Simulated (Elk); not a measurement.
Band table of Bi (fcc type)

```
CELL_PARAMETERS angstrom
0.00000 2.51984 2.51984
2.51984 0.00000 2.51984
2.51984 2.51984 0.00000
ATOMIC_POSITIONS crystal
Bi 0.00000 0.00000 0.00000
```

The cell is a prototype at a set volume, not relaxed; it needn't be the stable phase.

All numbers are LDA results (with spin–orbit coupling) from Elk 11.2.3 (with local patches), with a Γ-centred 13×13×13 k mesh, Fermi–Dirac smearing of 0.082 eV, R·Kmax = 7.5, lmax = 8, sphere radii Bi 2.60 bohr, no spin polarisation. Methods: all-electron APW+lo with Dirac cores.

This run: fcc.

Elk adds spin–orbit coupling in a second variation, which leaves splittings of heavy p states low (gaps of thallium halides came out 0.2 eV above those of Dirac's equation). Elk's basis wasn't converged run by run.

Path points, in fractions of the reciprocal vectors: Γ (0.000, 0.000, 0.000), X (0.500, 0.000, 0.500), U (0.625, 0.250, 0.625), K (0.375, 0.375, 0.750), L (0.500, 0.500, 0.500), W (0.500, 0.250, 0.750). The distance column jumps between branches of the path. Levels in eV from the Fermi level; bands 1 to 22, counted from the lowest band of the run. The gap is zero.

```
# k(1/Å) point b1 b2 b3 b4 b5 b6 b7 b8 b9 b10 b11 b12 b13 b14 b15 b16 b17 b18 b19 b20 b21 b22
0.000 Γ -24.46 -24.46 -24.46 -24.46 -21.54 -21.54 -21.49 -21.49 -21.49 -21.49 -13.34 -13.34 2.67 2.67 5.86 5.86 5.86 5.86 8.70 8.70 9.59 9.59
0.178 - -24.46 -24.46 -24.46 -24.46 -21.53 -21.53 -21.49 -21.49 -21.48 -21.48 -13.23 -13.23 2.29 2.29 4.99 4.99 5.37 5.37 8.77 8.77 9.66 9.66
0.356 - -24.46 -24.46 -24.46 -24.46 -21.53 -21.53 -21.49 -21.49 -21.48 -21.48 -12.90 -12.90 1.35 1.35 3.59 3.59 4.35 4.35 7.75 7.75 9.56 9.56
0.534 - -24.46 -24.46 -24.45 -24.45 -21.52 -21.52 -21.49 -21.49 -21.46 -21.46 -12.35 -12.35 0.11 0.11 2.28 2.28 3.29 3.29 6.91 6.91 7.63 7.63
0.712 - -24.46 -24.46 -24.43 -24.43 -21.52 -21.52 -21.48 -21.48 -21.43 -21.43 -11.62 -11.62 -1.29 -1.29 1.22 1.22 2.38 2.38 6.09 6.09 6.26 6.26
0.891 - -24.45 -24.45 -24.43 -24.43 -21.52 -21.52 -21.48 -21.48 -21.40 -21.40 -10.78 -10.78 -2.72 -2.72 0.46 0.46 1.69 1.69 5.03 5.03 5.80 5.80
1.069 - -24.45 -24.45 -24.42 -24.42 -21.52 -21.52 -21.48 -21.48 -21.38 -21.38 -9.99 -9.99 -3.91 -3.91 0.03 0.03 1.26 1.26 4.42 4.42 5.53 5.53
1.247 X -24.45 -24.45 -24.43 -24.43 -21.53 -21.53 -21.49 -21.49 -21.38 -21.38 -9.62 -9.62 -4.41 -4.41 -0.13 -0.13 1.11 1.11 4.22 4.22 5.44 5.44
1.394 - -24.45 -24.45 -24.43 -24.43 -21.52 -21.52 -21.49 -21.49 -21.38 -21.38 -9.62 -9.62 -4.32 -4.32 -0.46 -0.46 0.88 0.88 4.57 4.57 6.02 6.02
1.541 - -24.45 -24.45 -24.43 -24.43 -21.52 -21.52 -21.49 -21.49 -21.40 -21.40 -9.62 -9.62 -4.07 -4.07 -1.39 -1.39 0.94 0.94 4.94 4.94 7.70 7.70
1.688 U -24.44 -24.44 -24.42 -24.42 -21.50 -21.50 -21.47 -21.47 -21.41 -21.41 -9.68 -9.68 -3.71 -3.71 -2.25 -2.25 1.31 1.31 5.32 5.32 9.88 9.88
2.451 K -24.44 -24.44 -24.42 -24.42 -21.50 -21.50 -21.47 -21.47 -21.41 -21.41 -9.68 -9.68 -3.71 -3.71 -2.25 -2.25 1.31 1.31 5.32 5.32 9.88 9.88
2.616 - -24.45 -24.45 -24.42 -24.42 -21.50 -21.50 -21.46 -21.46 -21.43 -21.43 -9.95 -9.95 -3.50 -3.50 -2.36 -2.36 1.94 1.94 5.88 5.88 12.52 12.52
2.782 - -24.45 -24.45 -24.43 -24.43 -21.50 -21.50 -21.47 -21.47 -21.44 -21.44 -10.47 -10.47 -3.30 -3.30 -1.61 -1.61 2.71 2.71 6.60 6.60 12.11 12.11
2.947 - -24.45 -24.45 -24.44 -24.44 -21.51 -21.51 -21.48 -21.48 -21.45 -21.45 -11.16 -11.16 -2.64 -2.64 -0.53 -0.53 3.53 3.53 7.52 7.52 11.00 11.00
3.112 - -24.46 -24.46 -24.44 -24.44 -21.50 -21.50 -21.50 -21.50 -21.45 -21.45 -11.87 -11.87 -1.55 -1.55 0.73 0.73 4.29 4.29 8.62 8.62 10.06 10.06
3.277 - -24.46 -24.46 -24.45 -24.45 -21.51 -21.51 -21.50 -21.50 -21.47 -21.47 -12.49 -12.49 -0.19 -0.19 2.10 2.10 4.86 4.86 9.30 9.30 9.88 9.88
3.443 - -24.46 -24.46 -24.46 -24.46 -21.52 -21.52 -21.50 -21.50 -21.48 -21.48 -12.96 -12.96 1.24 1.24 3.53 3.53 5.28 5.28 8.90 8.90 9.98 9.98
3.608 - -24.46 -24.46 -24.46 -24.46 -21.53 -21.53 -21.49 -21.49 -21.48 -21.48 -13.25 -13.25 2.31 2.31 4.94 4.94 5.67 5.67 9.04 9.04 9.38 9.38
3.773 Γ -24.46 -24.46 -24.46 -24.46 -21.54 -21.54 -21.49 -21.49 -21.49 -21.49 -13.34 -13.34 2.67 2.67 5.86 5.86 5.86 5.86 8.70 8.70 9.59 9.59
3.953 - -24.46 -24.46 -24.46 -24.46 -21.53 -21.53 -21.49 -21.49 -21.49 -21.49 -13.23 -13.23 2.23 2.23 4.82 4.82 5.70 5.70 8.76 8.76 9.76 9.76
4.133 - -24.46 -24.46 -24.46 -24.46 -21.52 -21.52 -21.50 -21.50 -21.48 -21.48 -12.89 -12.89 0.74 0.74 3.74 3.74 5.32 5.32 8.08 8.08 11.20 11.20
4.313 - -24.46 -24.46 -24.44 -24.44 -21.51 -21.51 -21.50 -21.50 -21.46 -21.46 -12.34 -12.34 -1.24 -1.24 3.13 3.13 4.90 4.90 7.65 7.65 10.80 10.80
4.493 - -24.46 -24.46 -24.44 -24.44 -21.53 -21.53 -21.49 -21.49 -21.44 -21.44 -11.65 -11.65 -3.12 -3.12 2.73 2.73 4.54 4.54 7.44 7.44 9.88 9.88
4.673 - -24.46 -24.46 -24.43 -24.43 -21.53 -21.53 -21.47 -21.47 -21.42 -21.42 -10.97 -10.97 -4.54 -4.54 2.48 2.48 4.31 4.31 7.38 7.38 9.25 9.25
4.853 L -24.46 -24.46 -24.42 -24.42 -21.53 -21.53 -21.47 -21.47 -21.42 -21.42 -10.65 -10.65 -5.12 -5.12 2.41 2.41 4.22 4.22 7.38 7.38 9.02 9.02
5.000 - -24.46 -24.46 -24.42 -24.42 -21.53 -21.53 -21.47 -21.47 -21.42 -21.42 -10.59 -10.59 -5.03 -5.03 1.97 1.97 3.69 3.69 8.02 8.02 8.17 8.17
5.147 - -24.45 -24.45 -24.42 -24.42 -21.52 -21.52 -21.47 -21.47 -21.43 -21.43 -10.43 -10.43 -4.77 -4.77 0.85 0.85 2.79 2.79 7.58 7.58 8.81 8.81
5.294 - -24.45 -24.45 -24.43 -24.43 -21.51 -21.51 -21.46 -21.46 -21.43 -21.43 -10.19 -10.19 -4.37 -4.37 -0.43 -0.43 1.76 1.76 7.57 7.57 9.31 9.31
5.441 - -24.44 -24.44 -24.43 -24.43 -21.51 -21.51 -21.46 -21.46 -21.44 -21.44 -9.90 -9.90 -3.86 -3.86 -1.50 -1.50 0.68 0.68 7.97 7.97 9.81 9.81
5.588 - -24.44 -24.44 -24.43 -24.43 -21.51 -21.51 -21.46 -21.46 -21.43 -21.43 -9.66 -9.66 -3.43 -3.43 -2.08 -2.08 -0.29 -0.29 8.56 8.56 10.39 10.39
5.735 W -24.43 -24.43 -24.42 -24.42 -21.50 -21.50 -21.45 -21.45 -21.41 -21.41 -9.56 -9.56 -3.33 -3.33 -2.09 -2.09 -0.79 -0.79 8.94 8.94 10.90 10.90
5.891 - -24.44 -24.44 -24.43 -24.43 -21.51 -21.51 -21.47 -21.47 -21.41 -21.41 -9.57 -9.57 -3.61 -3.61 -1.71 -1.71 -0.59 -0.59 7.75 7.75 9.02 9.02
6.046 - -24.45 -24.45 -24.43 -24.43 -21.52 -21.51 -21.49 -21.49 -21.40 -21.40 -9.59 -9.59 -4.02 -4.02 -1.04 -1.04 -0.03 -0.03 6.11 6.11 7.30 7.30
6.202 - -24.45 -24.45 -24.43 -24.43 -21.52 -21.52 -21.49 -21.49 -21.38 -21.38 -9.61 -9.61 -4.31 -4.31 -0.41 -0.41 0.70 0.70 4.79 4.79 5.99 5.99
6.358 X -24.45 -24.45 -24.43 -24.43 -21.53 -21.53 -21.49 -21.49 -21.38 -21.38 -9.62 -9.62 -4.41 -4.41 -0.13 -0.13 1.11 1.11 4.22 4.22 5.44 5.44
```

The Elk run behind this needed 50 s of wall time on one thread of Arm Neoverse V2. Command: `OMP_NUM_THREADS=1 elk`. The host was shared with other jobs, which can slow a run.
